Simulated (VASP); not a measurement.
# ZrS2 (distorted CdCl2 (3R octahedral) bulk): one PBEsol single-point calculation in two programs

```
Zr S
1.0
     1.77750    1.04850    6.00930
    -1.85790    1.02270    6.03860
    -0.06250   -2.03540    6.01760
Zr S
1 2
Direct
  0.01410 0.01610 0.98070
  0.22650 0.27200 0.26940
  0.77170 0.74190 0.73300
```

The two codes use different PAW datasets and cutoffs. VASP's cell holds 24 valence electrons and the unnamed code's 24. The unnamed code's stress includes a Pulay correction; VASP's doesn't.

Cutoffs: 520 eV in VASP, 420 eV in the unnamed code. k meshes: 8×8×8 and 8×8×8.

```json
{"": "gap between bands v and c on the k mesh", "VASP": "0.60 eV", "unnamed code": "0.60 eV"}
{"": "least direct gap on the k mesh", "VASP": "1.56 eV", "unnamed code": "1.56 eV"}
{"": "pressure", "VASP": "3.8 GPa", "unnamed code": "3.7 GPa"}
{"": "largest force", "VASP": "0.88 eV/Å", "unnamed code": "0.87 eV/Å"}
```

Forces (eV/Å), VASP:

| atom | Fx | Fy | Fz |
| --- | --- | --- | --- |
| Zr | 0.087 | -0.323 | -0.120 |
| S | 0.320 | 0.708 | -0.414 |
| S | -0.407 | -0.385 | 0.535 |

unnamed code:

| atom | Fx | Fy | Fz |
| --- | --- | --- | --- |
| Zr | 0.087 | -0.321 | -0.120 |
| S | 0.318 | 0.704 | -0.396 |
| S | -0.406 | -0.383 | 0.516 |

Run time: the PBEsol single point behind this (3 atoms in its input) took 5.3 min of wall time on one MPI rank of Intel Xeon 6975P-C. Launch command: `mpirun -np 1 vasp_std`. The host was shared with other jobs.
